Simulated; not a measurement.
# Computed properties of KNaCl2 (ordering on rocksalt)

All numbers come from an electronic-structure code. Note: simulated data, non-magnetic, for a generated structure that need not be the stable one.

An ordered 4-atom cell of KNaCl2 on the rocksalt lattice (P4/mmm), relaxed with r2SCAN. The symmetry is P4/mmm (No. 123, tetragonal); conventional cell a = 4.254 Å, c = 6.012 Å, 27.20 Å³ an atom. Around Na lie 6 Cl at 3.01 Å; around Cl lie 2 Na at 3.01 Å and 4 K at 3.01 Å; around K lie 6 Cl at 3.01 Å; around Cl lie 2 K at 3.01 Å and 4 Na at 3.01 Å.

```
CELL_PARAMETERS angstrom
4.25429 0.00000 0.00000
0.00000 4.25429 0.00000
0.00000 0.00000 6.01241
ATOMIC_POSITIONS crystal
Na 0.00000 0.00000 0.00000
Cl 0.00000 0.00000 0.50000
K 0.50000 0.50000 0.50000
Cl 0.50000 0.50000 0.00000
```

Relaxed lattice by functional, symmetry kept:
```tsv
functional	k mesh	a (Å)	c (Å)	volume (Å³/atom)
PBE	6×6×4	4.311	6.092	28.30
r2SCAN	6×6×4	4.254	6.012	27.20
```

On this one geometry the levels give:

| level | k mesh | gap (eV) | kind | edges | least direct gap (eV) | rough cost |
| --- | --- | --- | --- | --- | --- | --- |
| PBE | 6×6×4 | 4.77 | direct | Γ | 4.77 | 13 core-seconds |
| r2SCAN | 6×6×4 | 5.49 | direct | Γ | 5.49 | 13 core-seconds |
| HSE06 | 4×4×4 | 6.11 | direct | Γ | 6.11 | 4 core-minutes |
| PBE0 | 4×4×4 | 6.84 | direct | Γ | 6.84 | 3 core-minutes |
| G0W0@PBE (324 empty bands, 120 eV, 4×4×2) | 4×4×2 | 7.48 | – | Γ (mesh) | – | 3 core-minutes |

PBE: smearing of 0.02 eV; the others have fixed occupations.
Wave cutoffs: 420 eV, 500 eV (r2SCAN).
The G0W0 gap is PBE's gap over the path plus the quasiparticle shift read on the mesh. G0W0 here is at a finite number of bands, screening cutoff and k mesh, not at the basis limit.
Costs come from shared machines and give only the order; PBE's includes the band path. The runs had 2 threads of Intel(R) Xeon(R) Platinum 8488C (Sapphire Rapids) (shared host).

With HSE06 the gap is 6.11 eV and direct, at Γ.

r2SCAN covers 54 % of the step from PBE to HSE06, while HSE06 needs about 16 times r2SCAN's cost (on a coarser mesh). All these functionals give a gap of the same kind, direct.

r2SCAN (ground state on 6×6×4): The electronic dielectric tensor ε∞ is 2.32 in all directions. Born charges, averaged over directions: Na +1.14, Cl -1.12 to -1.10, K +1.08 e.

The meshes of the hybrids are coarse, so their gaps aren't converged to the digits shown.
